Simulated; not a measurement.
# Structure search: one ScI₃ candidate

Method: DFT PBE, scalar-relativistic, plane waves, PAW. Cutoff 420 eV, Gaussian smearing, Γ-centred meshes. Cell and atoms relax first on a coarse mesh and then on a finer one. In between, the cell is made exact in the group found at 0.06 Å. In metals the finer mesh still leaves noise of several meV/atom or more. The steps can't lower the symmetry of their start. No spin polarisation.

The cell of ScI₃ is invented: random cell by space group and Wyckoff sites (Im-3m, No. 229). Lengths were set from tabulated atomic sizes, so they are only a guess.

```
Sc I
1.0
    -3.97075    3.97075    3.97075
     3.97075   -3.97075    3.97075
     3.97075    3.97075   -3.97075
Sc I
1 3
Direct
  0.00000 0.00000 0.00000
  0.00000 0.50000 0.50000
  0.50000 0.00000 0.50000
  0.50000 0.50000 0.00000
```

Formation energies are uncorrected and refer to the elements' standard structures at the same level.

**Question.** Describe the relaxed structure.

**Answer.** The symmetry stays Im-3m (No. 229). The volume per atom shrinks by 38.0 %, from 62.6 to 38.8 Å³. The shortest distance goes from 3.97 Å (Sc–I and I–I) to 3.39 Å (Sc–I and I–I). The energy falls by about 0.45 eV/atom (the start's value is from the coarse mesh). Conventional cell: a = 6.773 Å. Around Sc lie 6 I at 3.39 Å; I has 2 Sc at 3.39 Å and 4 I at 3.39 Å.

```
CELL_PARAMETERS angstrom
-3.38637 3.38637 3.38637
3.38637 -3.38637 3.38637
3.38637 3.38637 -3.38637
ATOMIC_POSITIONS crystal
Sc 0.00000 0.00000 0.00000
I 0.00000 0.50000 0.50000
I 0.50000 0.00000 0.50000
I 0.50000 0.50000 0.00000
```

**Question.** How does it come out in energy, and is it a metal?

**Answer.** The formation energy is −0.01 eV/atom. The gap on the 10×10×10 mesh of the 4-atom cell is 0 eV (a metal).

The formation energy is too near zero to say whether this cell lies below the elements.

The last run used Gaussian smearing of 0.10 eV. For metals, differences of a few meV/atom aren't resolved. Spin–orbit coupling, which can matter for I, is left out. The cell is a metal run without spin; a magnetic state may lie lower. The reference form of I is held partly by dispersion forces, which this level lacks. Symmetry constrained the relaxation, so the result can be a saddle point. In all, the 3 runs took 54 s on 1 thread of Arm Neoverse V2 (shared host).
